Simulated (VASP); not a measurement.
# CsH (F-43m) in VASP: a series of runs

Runs on CsH. Level: PBE. Tasks: density of states, electric field gradients.

Everything below comes from runs of VASP 6.6.1. Logs are shortened: lines on timing, memory, paths and dates and some standing lists are left out, and cuts for length are marked.

## 1. Starting point

Symmetry: F-43m, No. 216, cubic system. The conventional cell has a = 7.000 Å, b = 7.000 Å, c = 7.000 Å, α = 90.00°, β = 90.00°, γ = 90.00°. Around Cs (site symmetry -43m) lie 4 H at 3.03 Å. H (site symmetry -43m) is surrounded by 4 Cs at 3.03 Å.

The cell comes from a database or a generator and needn't be the stable form of this composition.

## 2. Density of states, PBE

File POSCAR:

```
CsH
1.0
    0.0000000000      3.4997807797      3.4997807797
    3.4997807797      0.0000000000      3.4997807797
    3.4997807797      3.4997807797      0.0000000000
Cs H
1 1
Direct
    0.0000000000      0.0000000000      0.0000000000
    0.2500000000      0.2500000000      0.2500000000
```

File INCAR.step1:

```
PREC = Accurate
ENCUT = 520
EDIFF = 1E-6
ISMEAR = -1
SIGMA = 0.05
LREAL = F
LASPH = T
NELM = 100
ALGO = Normal
ISIF = 2
LWAVE = F
LCHARG = T
GGA = PE
NBANDS = 12
```

File KPOINTS.step1:

```
regular mesh
0
Gamma
  11 11 11
```

File INCAR.step2:

```
PREC = Accurate
ENCUT = 520
EDIFF = 1E-6
ISMEAR = -5
SIGMA = 0.05
LREAL = F
LASPH = T
NELM = 100
ALGO = Normal
ISIF = 2
LWAVE = F
LCHARG = F
GGA = PE
LORBIT = 10
NEDOS = 2001
ICHARG = 11
```

File KPOINTS.step2:

```
regular mesh
0
Gamma
  17 17 17
```

Potentials or basis: VASP PAW PBE potentials, release 64 (Cs_sv, H).

Launch:

```
$ cat potpaw_PBE.64/Cs_sv/POTCAR potpaw_PBE.64/H/POTCAR > POTCAR
$ cp INCAR.step1 INCAR
$ cp KPOINTS.step1 KPOINTS
$ mpirun -np 1 vasp_std > vasp.out
$ cp INCAR.step2 INCAR
$ cp KPOINTS.step2 KPOINTS
$ mpirun -np 1 vasp_std > vasp.out
```

OUTCAR:

```text
PREC = Accurate
   ENCUT = 520
   EDIFF = 1E-6
   ISMEAR = -5
   LREAL = F
   LASPH = T
   NELM = 100
   ISIF = 2
   GGA = PE
   LORBIT = 10
   ICHARG = 11

 ion  position               nearest neighbor table
   1  0.000  0.000  0.000-
   2  0.250  0.250  0.250-

  LATTYP: Found a face centered cubic cell.
 ALAT       =     6.9995615594

  Lattice vectors:

 A1 = (   0.0000000000,   3.4997807797,   3.4997807797)
 A2 = (   3.4997807797,   0.0000000000,   3.4997807797)
 A3 = (   3.4997807797,   3.4997807797,   0.0000000000)

Analysis of symmetry for initial positions (statically):
=====================================================================
 Subroutine PRICEL returns:
 Original cell was already a primitive cell.

 Routine SETGRP: Setting up the symmetry group for a
 face centered cubic supercell.

 Subroutine GETGRP returns: Found 24 space group operations
 (whereof 24 operations were pure point group operations)
 out of a pool of 48 trial point group operations.

The static configuration has the point symmetry T_d .

Analysis of symmetry for dynamics (positions and initial velocities):
=====================================================================
 Subroutine PRICEL returns:
 Original cell was already a primitive cell.

 Routine SETGRP: Setting up the symmetry group for a
 face centered cubic supercell.

 Subroutine GETGRP returns: Found 24 space group operations
 (whereof 24 operations were pure point group operations)
 out of a pool of 48 trial point group operations.

The dynamic configuration has the point symmetry T_d .

 Subroutine INISYM returns: Found 24 space group operations
 (whereof 24 operations are pure point group operations),
 and found     1 'primitive' translations

----------------------------------------------------------------------------------------

                                     Primitive cell

  volume of cell :      85.7339

  direct lattice vectors                    reciprocal lattice vectors
     0.000000000  3.499780780  3.499780780    -0.142866091  0.142866091  0.142866091
     3.499780780  0.000000000  3.499780780     0.142866091 -0.142866091  0.142866091
     3.499780780  3.499780780  0.000000000     0.142866091  0.142866091 -0.142866091

  length of vectors
     4.949437444  4.949437444  4.949437444     0.247451329  0.247451329  0.247451329

  position of ions in fractional coordinates (direct lattice)
     0.000000000  0.000000000  0.000000000
     0.250000000  0.250000000  0.250000000

  ion indices of the primitive-cell ions
   primitive index   ion index
                 1           1
                 2           2

----------------------------------------------------------------------------------------

 KPOINTS: regular mesh

Automatic generation of k-mesh.
 Grid dimensions read from file:
 generate k-points for:   17   17   17

 Generating k-lattice:

  Cartesian coordinates                     Fractional coordinates (reciprocal lattice)
    -0.008403888  0.008403888  0.008403888     0.058823529  0.000000000  0.000000000
     0.008403888 -0.008403888  0.008403888     0.000000000  0.058823529  0.000000000
     0.008403888  0.008403888 -0.008403888     0.000000000  0.000000000  0.058823529

  Length of vectors
     0.014555961  0.014555961  0.014555961

  Shift w.r.t. Gamma in fractional coordinates (k-lattice)
     0.000000000  0.000000000  0.000000000

 TETIRR: Found    693 inequivalent tetrahedra from    29478

 Subroutine IBZKPT returns following result:
 ===========================================

 Found    165 irreducible k-points:

 Following reciprocal coordinates:
            Coordinates               Weight
  0.000000  0.000000  0.000000      1.000000
  0.058824  0.000000  0.000000      8.000000
  0.117647  0.000000  0.000000      8.000000
  0.176471  0.000000  0.000000      8.000000
  0.235294  0.000000  0.000000      8.000000
  0.294118  0.000000  0.000000      8.000000
[... 16 lines left out ...]
 -0.176471  0.058824  0.000000     24.000000
 -0.117647  0.058824  0.000000     24.000000
 [... further k-points ...]
   k-points           NKPTS =    165   k-points in BZ     NKDIM =    165   number of bands    NBANDS=      9
   number of dos      NEDOS =   2001   number of ions     NIONS =      2
   total plane-waves  NPLWV =  64000
   dimension x,y,z NGX =    40 NGY =   40 NGZ =   40
   dimension x,y,z NGXF=    80 NGYF=   80 NGZF=   80
   ions per type =               1   1
   NGX,Y,Z   is equivalent  to a cutoff of  13.44, 13.44, 13.44 a.u.
   NGXF,Y,Z  is equivalent  to a cutoff of  26.87, 26.87, 26.87 a.u.
 SYSTEM =  unknown system
   PREC   = accura    normal or accurate (medium, high low for compatibility)
   ISTART =      0    job   : 0-new  1-cont  2-samecut
   ICHARG =     11    charge: 1-file 2-atom 10-const
   ISPIN  =      1    spin polarized calculation?
   LNONCOLLINEAR =      F non collinear calculations
   LSORBIT =      F    spin-orbit coupling
   LASPH  =      T    aspherical Exc in radial PAW
   ENCUT  =  520.0 eV  38.22 Ry    6.18 a.u.   9.20  9.20  9.20*2*pi/ulx,y,z
   NELM   =    100;   NELMIN=  2; NELMDL=  0     # of ELM steps
   EDIFF  = 0.1E-05   stopping-criterion for ELM
   LREAL  =      F    real-space projection
   EDIFFG = 0.1E-04   stopping-criterion for IOM
   NSW    =      0    number of steps for IOM
   IBRION =     -1    ionic relax: 0-MD 1-quasi-New 2-CG
   NFREE  =      0    steps in history (QN), initial steepest desc. (CG)
   ISIF   =      2    stress and relaxation
   ISYM   =      2    0-nonsym 1-usesym 2-fastsym
   POTIM  = 0.5000    time-step for ionic-motion
   TEBEG  =    0.0;   TEEND  =   0.0 temperature during run
   PSTRESS=    0.0 pullay stress
   NELECT =      10.0000    total number of electrons
   NUPDOWN=      -1.0000    fix difference up-down
   EMIN   =  10.00;   EMAX   =-10.00  energy-range for DOS
   EFERMI =   0.00;   METHOD = LEGACY
   ISMEAR =    -5;   SIGMA  =   0.05  broadening in eV -4-tet -1-fermi 0-gaus
   EFERMI_NEDOS =   21; number of points for ismear=-14 and -15
   IALGO  =     38    algorithm
   IMIX   =      4    mixing-type and parameters
     AMIX     =   0.40;   BMIX     =  1.00
     AMIX_MAG =   1.60;   BMIX_MAG =  1.00
  volume/ion in A,a.u.               =      42.87       289.28
  Fermi-wavevector in a.u.,A,eV,Ry     =   0.799878  1.511551  8.705083  0.639806
  Thomas-Fermi vector in A             =   1.907067
   LORBIT       =     10    0 simple, 1 ext, 2 COOP (PROOUT), +10 PAW based schemes
   GGA     = PE    functional components
   LHFCALC =     F    Hartree Fock is set to
   AEXX    =    0.0000 exact exchange contribution
   IVDW    =     0    specifies the selected vdW correction
   LEPSILON=     F    determine dielectric tensor
   LRPA    =     F    only Hartree local field effects (RPA)
 non-spin polarized calculation
 Fermi weights with tetrahedron method with Bloechl corrections
  energy-cutoff  :      520.00
  volume of cell :       85.73
 maximum number of plane-waves:      2325
 NGX is ok and might be reduce to    40

 number of electron      10.0000000 magnetization

 Free energy of the ion-electron system (eV)
  ---------------------------------------------------
  ext. energy  EPLUGINS =         0.00000000
  ---------------------------------------------------
  free energy    TOTEN  =        -4.44421938 eV

  energy without entropy =       -4.44421938  energy(sigma->0) =       -4.44421938

 E-fermi :  -1.0073     XC(G=0):  -6.0390

 val. band max:       -1.0120292236   @ k =  -0.2941   0.4706   0.2353
 cond. band min:       1.8663522348   @ k =   0.4706   0.4706   0.0000
 fundamental gap:      2.8783814584
 Fermi energy:        -1.0073470561

 k-point     1 :       0.0000    0.0000    0.0000
  band No.  band energies     occupation
      1     -22.1383      2.00000
      2      -8.8135      2.00000
      3      -8.8135      2.00000
      4      -8.8135      2.00000
      5      -2.0610      2.00000
      6       3.1964      0.00000
      7       4.0662      0.00000
      8       4.0662      0.00000
      9       4.0662      0.00000

 k-point     2 :       0.0588    0.0000    0.0000
  band No.  band energies     occupation
      1     -22.1375      2.00000
      2      -8.8279      2.00000
      3      -8.8151      2.00000
      4      -8.8151      2.00000
      5      -2.0286      2.00000
      6       3.0271      0.00000
      7       4.0912      0.00000
      8       4.0912      0.00000
      9       4.2855      0.00000

 k-point     3 :       0.1176    0.0000    0.0000
  band No.  band energies     occupation
      1     -22.1350      2.00000
      2      -8.8686      2.00000
      3      -8.8197      2.00000
      4      -8.8197      2.00000
      5      -1.9376      2.00000
      6       2.7455      0.00000
      7       4.1558      0.00000
      8       4.1558      0.00000
      9       4.7040      0.00000

 k-point     4 :       0.1765    0.0000    0.0000
  band No.  band energies     occupation
      1     -22.1314      2.00000
      2      -8.9288      2.00000
      3      -8.8267      2.00000
      4      -8.8267      2.00000
      5      -1.8048      2.00000
      6       2.5132      0.00000
      7       4.2250      0.00000
      8       4.2250      0.00000
      9       5.2146      0.00000
[... 205 lines left out ...]
 k-point    22 :      -0.2353    0.0588    0.0000
  band No.  band energies     occupation
      1     -22.1248      2.00000
      2      -9.0241      2.00000
      3      -8.8516      2.00000
      4      -8.8341      2.00000
      5      -1.5862      2.00000
      6       2.3367      0.00000
      7       4.1560      0.00000
      8       4.2896      0.00000
      9       5.2623      0.00000

 k-point    23 :      -0.1765    0.0588    0.0000
  band No.  band energies     occupation
      1     -22.1293      2.00000
      2      -8.9552      2.00000
      3      -8.8417      2.00000
      4      -8.8259      2.00000
      5      -1.7328      2.00000
      6       2.4267      0.00000
      7       4.1996      0.00000
      8       4.2901      0.00000
      9       5.1885      0.00000

 k-point    24 :      -0.1176    0.0588    0.0000
  band No.  band energies     occupation
      1     -22.1333      2.00000
      2      -8.8933      2.00000
      3      -8.8317      2.00000
      4      -8.8194      2.00000
      5      -1.8716      2.00000
      6       2.6091      0.00000
      7       4.1798      0.00000
      8       4.2136      0.00000
      9       4.9405      0.00000

 [... further k-points ...]

------------------------ aborting loop because EDIFF is reached ----------------------------------------

  FORCE on cell =-STRESS in cart. coord.  units (eV):
  Direction    XX          YY          ZZ          XY          YZ          ZX
  --------------------------------------------------------------------------------------
  -------------------------------------------------------------------------------------
  Total       -0.0019753     -0.0019753     -0.0019753      0.0000000      0.0000000      0.0000000
  in kB       -0.0369137     -0.0369137     -0.0369137      0.0000000      0.0000000      0.0000000
  external PRESSURE =      -0.0369137 kB  Pullay stress =       0.0000000 kB

 VOLUME and BASIS-vectors are now :
 -----------------------------------------------------------------------------
  energy-cutoff  :      520.00
  volume of cell :       85.73
      direct lattice vectors                 reciprocal lattice vectors
     0.000000000  3.499780780  3.499780780    -0.142866091  0.142866091  0.142866091
     3.499780780  0.000000000  3.499780780     0.142866091 -0.142866091  0.142866091
     3.499780780  3.499780780  0.000000000     0.142866091  0.142866091 -0.142866091

 POSITION                                       TOTAL-FORCE (eV/Angst)
 -----------------------------------------------------------------------------------
      0.00000      0.00000      0.00000        -0.000000     -0.000000     -0.000000
      1.74989      1.74989      1.74989         0.000000      0.000000      0.000000
 -----------------------------------------------------------------------------------
    total drift:                                0.000000      0.000000      0.000000

  FREE ENERGIE OF THE ION-ELECTRON SYSTEM (eV)
  ---------------------------------------------------
  free  energy   TOTEN  =        -4.4442193792 eV

  energy  without entropy=       -4.4442193792  energy(sigma->0) =       -4.44421938

 total charge

# of ion       s       p       d       tot
------------------------------------------
    1        1.840   4.693   0.035   6.567
    2        0.489   0.000   0.000   0.489
--------------------------------------------------
tot          2.329   4.693   0.035   7.057
```

It took 62 s on 1 thread of Intel Xeon 6975P-C (Granite Rapids), shared host; peak memory 0.32 GiB.

Results:

* Valence electrons inside the program's atomic spheres: Cs 6.57; H 0.49

States per cell in windows of 1 eV (zero at the valence-band top; states under -8 eV left out):
| from (eV) | total | Cs1_p | Cs1_d | H2_s | Cs1_s | H2_p | H2_d |
| --- | --- | --- | --- | --- | --- | --- | --- |
| -8.0 | 4.71 | 3.67 | 0.00 | 0.00 | 0.00 | 0.00 | 0.00 |
| -7.0 | 0.00 | 0.00 | 0.00 | 0.00 | 0.00 | 0.00 | 0.00 |
| -6.0 | 0.00 | 0.00 | 0.00 | 0.00 | 0.00 | 0.00 | 0.00 |
| -5.0 | 0.00 | 0.00 | 0.00 | 0.00 | 0.00 | 0.00 | 0.00 |
| -4.0 | 0.00 | 0.00 | 0.00 | 0.00 | 0.00 | 0.00 | 0.00 |
| -3.0 | 0.00 | 0.00 | 0.00 | 0.00 | 0.00 | 0.00 | 0.00 |
| -2.0 | 0.00 | 0.00 | 0.00 | 0.00 | 0.00 | 0.00 | 0.00 |
| -1.0 | 2.02 | 0.09 | 0.03 | 0.49 | 0.02 | 0.00 | 0.00 |
| 0.0 | 0.00 | 0.00 | 0.00 | 0.00 | 0.00 | 0.00 | 0.00 |
| 1.0 | 0.00 | 0.00 | 0.00 | 0.00 | 0.00 | 0.00 | 0.00 |
| 2.0 | 0.07 | 0.00 | 0.01 | 0.00 | 0.00 | 0.00 | 0.00 |
| 3.0 | 1.97 | 0.07 | 0.14 | 0.03 | 0.03 | 0.00 | 0.00 |
| 4.0 | 1.69 | 0.04 | 0.24 | 0.00 | 0.01 | 0.00 | 0.00 |
| 5.0 | 2.20 | 0.02 | 0.46 | 0.00 | 0.01 | 0.01 | 0.00 |
| 6.0 | 1.75 | 0.03 | 0.34 | 0.02 | 0.02 | 0.01 | 0.00 |
| 7.0 | 0.30 | 0.01 | 0.05 | 0.00 | 0.01 | 0.00 | 0.00 |

(Continued in part 2 of 2.)
